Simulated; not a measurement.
**LaMg: a single-point run**

Wanted: a converged single-point run for LaMg, and a check of what comes out. The structure is shown as the input types it.

Program: an electronic-structure code. Level of theory: Kohn-Sham DFT, with the functional, basis and potentials that each input names (as first typed). These are calculated values, not measurements.

## 1. The starting structure

The structure is cubic, space group Pm-3m (No. 221). The conventional cell has a = 3.908 Å, b = 3.908 Å, c = 3.908 Å, α = 90.00°, β = 90.00°, γ = 90.00°. La (site symmetry m-3m) has 8 Mg at 3.38 Å as nearest neighbours. Around Mg (site symmetry m-3m) lie 8 La at 3.38 Å.

Coordinates:

```cif
data_structure
_symmetry_space_group_name_H-M 'P 1'
_symmetry_Int_Tables_number 1
_cell_length_a 3.9083
_cell_length_b 3.9083
_cell_length_c 3.9083
_cell_angle_alpha 90.000
_cell_angle_beta 90.000
_cell_angle_gamma 90.000
_cell_volume 59.70
loop_
_atom_site_label
_atom_site_type_symbol
_atom_site_fract_x
_atom_site_fract_y
_atom_site_fract_z
_atom_site_occupancy
La1 La 0.50000 0.50000 0.50000 1
Mg1 Mg 0.00000 0.00000 0.00000 1
```

## 2. The calculation

File input.yaml:

```yaml
crystal:
  lattice:
    - [3.9083178915, 0.0, 0.0]
    - [0.0, 3.9083178915, 0.0]
    - [0.0, 0.0, 3.9083178915]
  atoms:
    - { symbol: La, position: [0.5, 0.5, 0.5] }
    - { symbol: Mg, position: [0.0, 0.0, 0.0] }
kpoints:
  mp_grid: { grid: [11, 11, 11] }
scf:
  occupations: { method: fermi_dirac, width: 0.05 }
  max_iter: 50
hamiltonian:
  xc: pbesol
  pseudopotentials: { kind: paw }
  hubbard: { sites: [{ species: La, l: f, u_eff: 40.0 }] }
output:
  forces: true
  stress: true
  eigenvalues: true
  efg: { contact_densities: true }
  populations: true
```

The run is started by

```sh
> dft run input.yaml --threads 1 --pin off --max-ram 2048MiB --backend cpu --events-out ev --progress --plain --runs-dir out
```

**Question.** How will this run end, and is anything wrong with its input?

This run ends as converged, with warnings (filled band counts differ across k points, gradients without spin orbit). Convergence says nothing about whether the input makes sense.

The suspect setting: hamiltonian.hubbard.sites is [{species: La, l: f, u_eff: 40.0}]. The Hubbard parameter is far from any physical value.

The test: delete hamiltonian.hubbard.sites.

Cost: of two timed runs behind this (inputs of 2 atoms), the shorter took 4.3 s of wall time and the longer 6.3 s, on one thread of Arm Neoverse V2. The hosts were shared with other jobs. The program was a development build.
